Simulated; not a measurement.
## Kick test of a cell of Be

The cell was reached from a generator's guess, though it ends in a space group that the Crystallography Open Database lists for this formula.

Computed with DFT PBE, scalar-relativistic, plane waves, PAW. Cutoff 420 eV; k points 30×30×16 on the computed 2-atom cell (Γ-centred); Gaussian smearing, width 0.10 eV; no spin polarisation.

The cell below (2 atoms, space group P6_3/mmc (No. 194)) is relaxed within its symmetry.

```
Be
1.0
     2.26449    0.00000    0.00000
    -1.13225    1.96111    0.00000
     0.00000    0.00000    3.56140
Be
2
Cartesian
  0.0000 1.3074 0.8904
  1.1322 0.6537 2.6711
```

For the test a repeat of it with 4 atoms (edges 2.26, 2.26, 7.12 Å) was strained at random (σ = 1.5 % a component), the atoms were moved at random (σ = 0.05 Å), and all was relaxed again on a coarse 12×12×4 mesh (in the run’s order of axes) with 0.20 eV smearing, with no symmetry imposed.

Q: Is the structure stable against such a distortion?

A: It returns, within 1 meV/atom of the unmoved cell on that mesh and with the same symmetry when read at 0.1 Å. So it is stable against the distortions that fit this cell and that this random move excites. Modes that don't fit the cell aren't tested.

Wall times, where recorded: PBE single point (4 atoms), 1.7 s; PBE cell relaxation (2 runs, 2 to 4 atoms), 41 to 74 s each. They ran on one thread of Arm Neoverse N1. This isn't a like-for-like benchmark. The hosts were shared with other jobs. The program was a development build.
